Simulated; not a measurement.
Level of theory: DFT PBE, scalar-relativistic, plane waves, PAW. Settings: cutoff 420 eV, Γ-centred meshes spaced at most about 0.3 Å⁻¹, and about 0.25 Å⁻¹ or finer for metals (2π included), Gaussian smearing. No spin polarisation.

Each guess is relaxed in cell and atoms at zero pressure, on a coarse mesh first where it starts far from rest and then on a converged one. The steps can't lower the symmetry of the start, but it can rise. Energies are static (0 K, no zero-point motion).

Two unrelaxed guesses for In3GaN4:

A.

```xyz
8
Lattice="5.1452 0.0000 0.0000 0.0000 5.1452 0.0000 0.0000 0.0000 5.1452" Properties=species:S:1:pos:R:3 pbc="T T T"
In    0.0000    0.0000    2.5726
In    0.0000    2.5726    0.0000
In    2.5726    0.0000    0.0000
Ga    2.5726    2.5726    2.5726
N     3.8589    3.8589    3.8589
N     3.8589    1.2863    1.2863
N     1.2863    3.8589    1.2863
N     1.2863    1.2863    3.8589
```

B.

```xyz
8
Lattice="5.1452 0.0000 0.0000 0.0000 5.1452 0.0000 0.0000 0.0000 5.1452" Properties=species:S:1:pos:R:3 pbc="T T T"
In    2.5726    0.0000    2.5726
In    2.5726    2.5726    0.0000
In    0.0000    2.5726    2.5726
Ga    0.0000    0.0000    0.0000
N     1.2863    3.8589    3.8589
N     1.2863    1.2863    1.2863
N     3.8589    3.8589    1.2863
N     3.8589    1.2863    3.8589
```

Problem. Where do they end, and which end is lower?

Solution. Both fall into one structure. A: P-43m at 17.0 Å³/atom → P-43m at 14.9 Å³/atom; B: P-43m at 17.0 Å³/atom → P-43m at 14.9 Å³/atom. Conventional cell: a = 4.922 Å. Around In lie 4 N at 2.18 Å; Ga has 4 N at 2.00 Å; N is surrounded by 1 Ga at 2.00 Å and 3 In at 2.18 Å.

Space group P-43m (No. 215). a = 4.922 Å, b = 4.922 Å, c = 4.922 Å, α = 90.00°, β = 90.00°, γ = 90.00°
| atom | site | symmetry | x | y | z |
| --- | --- | --- | --- | --- | --- |
| In | 3c | -42.m | 0.5000 | 0.0000 | 0.5000 |
| Ga | 1a | -43m | 0.0000 | 0.0000 | 0.0000 |
| N | 4e | .3m | 0.2347 | 0.7653 | 0.7653 |

Ends held by symmetry can be saddle points.
